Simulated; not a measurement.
**zincblende-structured BiPt**

Level of theory: DFT, PBE, scalar-relativistic, no spin polarisation; plane waves to 420 eV with PAW datasets, Γ-centred 10×10×10 mesh, 0.05 eV Gaussian smearing. The datasets are the program's generated set soft_2.

```
CELL_PARAMETERS angstrom
0.00000 3.12088 3.12088
3.12088 0.00000 3.12088
3.12088 3.12088 0.00000
ATOMIC_POSITIONS crystal
Pt 0.00000 0.00000 0.00000
Bi 0.25000 0.25000 0.25000
```

The start was a prototype's sites filled with these elements. The Crystallography Open Database lists the compound in space group P63/mmc, so this is a trial structure.

The run above is the reference. The same cell was run again with other input settings; several of them aren't fit for production, so the rows show the settings' effect and aren't properties of the material.

| keys changed | outcome | ΔE (meV/atom) | P (GPa) | gap on the mesh (eV) | cell moment (μB) | largest force component (eV/Å) | SCF iterations | rough core-seconds | new warnings |
| --- | --- | --- | --- | --- | --- | --- | --- | --- | --- |
| none (reference) | converged | 0.0 | 0.0 | metal | – | 0.000 | – | – | – |
| hamiltonian.hubbard: {"sites": [{"species": "Pt", "l": "d", "u_eff": 1.0}], "double_counting": "fll"} | converged | – | 0.0 | metal | – | 0.000 | 8 | 6 | filled band counts differ across k points |
| scf.mixing.preconditioner: "local_kerker"; hamiltonian.hubbard: {"sites": [{"species": "Pt", "l": "d", "u_eff": 6.0}], "double_counting": "fll"}; basis.xc_grid: 2 | converged | – | 0.5 | metal | – | 0.000 | 7 | 6 | filled band counts differ across k points |
| hamiltonian.dispersion: "d4"; scf.eigensolver.kind: "davidson"; basis.precision: "f64" | converged | – | -2.7 | metal | – | 0.000 | 6 | 5 | – |
| scf.eigensolver.kind: "davidson" | converged | 0.0 | 0.0 | metal | – | 0.000 | 6 | 8 | – |
| basis.ecutrho_ratio: 4 → 6 | converged | 0.0 | 0.0 | metal | – | 0.000 | 6 | 4 | – |

These changes also left energy (to 0.1 meV/atom), pressure, gap, moment and forces as in the reference: scf.n_extra_bands: 8; accuracy: "low".

ΔE is the energy with the smearing extrapolated to zero. It is left out where the change alters the Hamiltonian or the spin treatment. The varied runs start from atomic densities (corrected by the program's trained start where that serves), with the default search for lower states unless a row changes it.

Question: What happens with these changes: basis.xc_grid: 3; hamiltonian.xc: "pbe" → "lda"?

Answer: outcome converged, P (GPa) -5.3, gap on the mesh (eV) metal, largest force component (eV/Å) 0.000, SCF iterations 6, rough core-seconds 4.

Question: What happens with these changes: scf.mixing.preconditioner: "kerker"; kpoints.mp_grid.grid: [10, 10, 10] → [5, 5, 5]?

Answer: outcome converged, ΔE (meV/atom) 17.9, P (GPa) -0.5, gap on the mesh (eV) metal, largest force component (eV/Å) 0.000, SCF iterations 7, rough core-seconds 1.7.

Changing scf.eigensolver.kind only steers the path to self-consistency, so the energy stays within 0.5 meV/atom.

The pair part of a dispersion correction pulls inward (a three-body part mostly pushes out), and in metals and ionic crystals with large ions it often overbinds.

Of the reference: Scalar-relativistic only: spin–orbit splittings of the heavy atoms' levels are missing.

Hardware used for the timed runs behind this: 2 threads of Arm Neoverse V2. The hosts were shared with other jobs. The program was a development build.
